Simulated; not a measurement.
**In3Te5: a bulk modulus from differences**

It was reached by relaxing an invented guess, and it needn't be the stable form of this composition.

All numbers below come from DFT PBE, scalar-relativistic, plane waves, PAW. The final run on the 8-atom cell used 420 eV, a Γ-centred 6×6×6 mesh, 0.10 eV smearing and no spin polarisation.

```cif
data_structure
_symmetry_space_group_name_H-M 'Pm-3m'
_symmetry_Int_Tables_number 221
_cell_length_a 6.3249
_cell_length_b 6.3249
_cell_length_c 6.3249
_cell_angle_alpha 90.000
_cell_angle_beta 90.000
_cell_angle_gamma 90.000
_cell_volume 253.03
loop_
_atom_site_label
_atom_site_type_symbol
_atom_site_symmetry_multiplicity
_atom_site_Wyckoff_symbol
_atom_site_fract_x
_atom_site_fract_y
_atom_site_fract_z
_atom_site_occupancy
In1 In 3 d 0.50000 0.00000 0.00000 1
Te1 Te 3 c 0.00000 0.50000 0.50000 1
Te2 Te 1 a 0.00000 0.00000 0.00000 1
Te3 Te 1 b 0.50000 0.50000 0.50000 1
```

The cell was set to several volumes, with shape and atoms relaxed at each where symmetry leaves them free. Pressure is positive in compression, and energies count from the lowest row. No row has a gap on its mesh.

| row | V (Å³/atom) | P (GPa) | ΔE (meV/atom) |
| --- | --- | --- | --- |
| 1 | 27.833 | 7.22 | 74.6 |
| 2 | 28.782 | 4.89 | 39.0 |
| 3 | 29.731 | ? | ? |
| 4 | 30.680 | 1.34 | 3.7 |
| 5 | 31.628 | -0.01 | 0.0 |
| 6 | 32.577 | -1.13 | 3.6 |
| 7 | 33.526 | -2.05 | 13.2 |
| 8 | 34.791 | -3.05 | 33.7 |

Question: Find B = −V·ΔP/ΔV from rows 4 and 6 and from rows 1 and 2, and from the two its slope B′ and its value B0 at zero pressure.

Answer: Rows 4 and 6 give −(30.680 + 32.577)/2 × (-1.13 − (1.34))/(32.577 − 30.680) = 41.2 GPa at a mean pressure of 0.11 GPa. Rows 1 and 2 give −(27.833 + 28.782)/2 × (4.89 − (7.22))/(28.782 − 27.833) = 69.5 GPa at a mean pressure of 6.05 GPa. So B′ = (69.5 − 41.2)/(6.05 − (0.11)) = 4.76 and B0 = 41.2 − 4.76 × (0.11) = 40.7 GPa. A third-order Birch–Murnaghan fit to all the energies gives B0 = 40.9 GPa and B′ = 5.1.

Question: Estimate the pressure and energy of row 3.

Answer: From row 5, V0 = 31.628 × (1 + (-0.01)/40.7) = 31.620 Å³/atom. Murnaghan's form P = (B0/B′)·[(V0/V)^B′ − 1] gives (40.7/4.76) × [(31.620/29.731)^4.76 − 1] = 2.91 GPa; the computed pressure is 2.95 GPa, so the estimate is off by -0.04 GPa. The work of compression from row 4, with the mean of the two pressures, gives ΔE = 3.7 + (2.91 + 1.34)/2 × (30.680 − 29.731)/160.2 × 1000 = 16.3 meV/atom (1 eV/Å³ = 160.2 GPa); the computed value is 16.1 meV/atom.

Spin–orbit coupling, which can matter for Te, is left out. An odd number of electrons in the primitive cell allows no gap without spin; a larger cell or a magnetic state could open one. The cell is a metal run without spin; a magnetic state may lie lower. All volumes keep the k mesh of the relaxed cell. A structure relaxed within its symmetry needn't be a true minimum.

Wall-clock times with 8 atoms in the input, where recorded: PBE single point (7 runs), 20 to 30 s each; PBE cell relaxation (2 runs), 12 s to 1.7 min each. They ran on one thread of Arm Neoverse V1. Launch command: `dft run input.yaml --threads 1 --pin off --max-ram 2560MiB --backend cpu --events-out ev --progress --plain --runs-dir out`. Each time covers all that its run computed. The hosts were shared, and the program was a development build.
